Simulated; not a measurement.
The calculation used an electronic-structure code, DFT PBE, scalar-relativistic, plane waves, PAW. All cells share a 420 eV cutoff and Γ-centred k meshes spaced at most about 0.3 Å⁻¹ (2π included). No spin polarisation in the final relaxations.

Temperature and zero-point effects are left out.

Two forms of GeBr2 were relaxed alike.

A.

```yaml
crystal:
  lattice:
    - [4.08501, 0.00000, 0.00000]
    - [0.00000, 6.92016, 0.00000]
    - [-0.00705, 0.00000, 7.13420]
  atoms:
    - { symbol: Ge, position: [0.75147, 0.96436, 0.71868] }
    - { symbol: Ge, position: [0.24853, 0.46436, 0.28132] }
    - { symbol: Br, position: [0.75066, 0.76100, 0.42145] }
    - { symbol: Br, position: [0.74956, 0.27528, 0.11276] }
    - { symbol: Br, position: [0.24934, 0.26100, 0.57855] }
    - { symbol: Br, position: [0.25044, 0.77528, 0.88724] }
```

B.

```yaml
crystal:
  lattice:
    - [4.14445, 0.00000, 0.00000]
    - [0.00000, 4.76183, 4.88358]
    - [0.00000, -4.76183, 4.88358]
  atoms:
    - { symbol: Ge, position: [0.00000, 0.97905, 0.97905] }
    - { symbol: Ge, position: [0.50000, 0.49491, 0.49491] }
    - { symbol: Br, position: [0.00000, 0.71191, 0.71191] }
    - { symbol: Br, position: [0.00000, 0.31339, 0.31339] }
    - { symbol: Br, position: [0.50000, 0.20203, 0.79870] }
    - { symbol: Br, position: [0.50000, 0.79870, 0.20203] }
```

Task: Which would you expect to be lower, and how large is the difference?

Result: A is lower, by 7 meV/atom. A has space group P2_1 (No. 4), 33.6 Å³/atom and a gap of 1.99 eV on its mesh; B has space group Amm2 (No. 38), 32.1 Å³/atom and a gap of 1.59 eV. Counting Br atoms around Ge (those within 1.25 times the shortest such distance or 1.15 times the sum of covalent radii; a plus sign parts nearer from farther groups; a slash parts the counts of unlike sites), A has Ge 3+2 and B has Ge 5/6. Both come from distorted database cells. The part of the Crystallography Open Database at hand lists GeBr2 in space group No. 14, which no cell shown has.

Weakly bound directions are ill-defined at this level, which has no dispersion term (P2_1), and this can change margins and order among such cells. Kohn–Sham gaps at this level usually fall short of measured ones.

Time and hardware: of two of the runs behind this (PBE cell relaxation; inputs of 6 atoms), the shorter took 42 s of wall time and the longer 82 s, on one thread of Intel Xeon 6975P-C (Granite Rapids). Launch command: `dft run input.yaml --threads 1 --pin off --max-ram 2560MiB --backend cpu --events-out ev --progress --plain --runs-dir out`. The hosts were shared, so the times are rough. The program was a development build.
